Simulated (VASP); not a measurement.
# SnO₂: Mössbauer parameters, by functional

SnO₂, P4_2/mnm (no. 136), 6 atoms in the cell.

| Functional | Quadrupole splitting of Sn (mm/s) |
|---|---|
| PBE | 0.542 |
| HSE06 | 0.588 |
| PBE0 | 0.588 |
| B3LYP | 0.566 |

## Input of the first row

INCAR:
```
SYSTEM = SnO2
GGA = PE
PREC = Accurate
ENCUT = 600
EDIFF = 1E-7
LREAL = .False.
LASPH = .True.
ALGO = Normal
NELM = 120
LWAVE = .False.
LCHARG = .False.
ISMEAR = 0
SIGMA = 0.02
KPAR = 4
LEFG = .True.
QUAD_EFG = -132 -25.58
```

KPOINTS:
```
k-points
0
Gamma
  3 3 5
```

POSCAR:
```
SnO2
1.0
    4.7380000000      0.0000000000      0.0000000000
    0.0000000000      4.7380000000      0.0000000000
    0.0000000000      0.0000000000      3.1865000000
Sn O
2 4
Direct
    0.5000000000      0.5000000000      0.5000000000
    0.0000000000      0.0000000000      0.0000000000
    0.8071000000      0.1929000000      0.5000000000
    0.6929000000      0.6929000000      0.0000000000
    0.1929000000      0.8071000000      0.5000000000
    0.3071000000      0.3071000000      0.0000000000
```

Commands:
```
cat potpaw_PBE.64/Sn_d/POTCAR potpaw_PBE.64/O/POTCAR > POTCAR
mpirun -np 4 vasp_std > vasp.out
```

VASP 6.6.1 took 12 s on 4 cores (Intel Xeon Platinum 8488C (Sapphire Rapids)), a shared host.
